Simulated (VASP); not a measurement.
# CoO: hyperfine tensors, by functional

CoO, Fm-3m (no. 225), 2 atoms in the cell.

| Functional | Contact coupling of O (MHz) | Contact coupling of Co (MHz) | Time (s) |
|---|---|---|---|
| PBE | -88.7 | -188.4 | 29 |
| HSE06 | -76.6 | -261.4 | 580 |
| PBE0 | -76.5 | -257.9 | 561 |
| B3LYP | -78.0 | -228.4 | 584 |

Limits: The run is of a ferromagnetic state, which has no gap here; the crystal's own order may differ; these potentials hold the 3s shell of Co in the valence; contact fields depend strongly on where it sits.

## Input of the first row

INCAR:
```
  GGA = PE
  PREC = Accurate
  ENCUT = 600
  EDIFF = 1E-7
  LREAL = F
  LASPH = T
  ALGO = Normal
  NELM = 120
  LWAVE = F
  LCHARG = F
  ISMEAR = 0
  SIGMA = 0.02
  ISPIN = 2
  MAGMOM = 2 0
  LORBIT = 11
  LMAXMIX = 4
  KPAR = 2
  LHYPERFINE = T
  NGYROMAG = 10.0771 -5.7742
```

KPOINTS:
```
k-points
0
Gamma
  6 6 6
```

POSCAR:
```
CoO
1.0
    0.0000000000      2.1315000000      2.1315000000
    2.1315000000      0.0000000000      2.1315000000
    2.1315000000      2.1315000000      0.0000000000
Co O
1 1
Direct
    0.0000000000      0.0000000000      0.0000000000
    0.5000000000      0.5000000000      0.5000000000
```

Commands:
```
cat potpaw_PBE.64/Co_sv/POTCAR potpaw_PBE.64/O/POTCAR > POTCAR
mpirun -np 2 vasp_std > vasp.out
```

VASP 6.6.1 took 29 s on 2 cores (Intel Xeon Platinum 8488C (Sapphire Rapids)), a shared host.
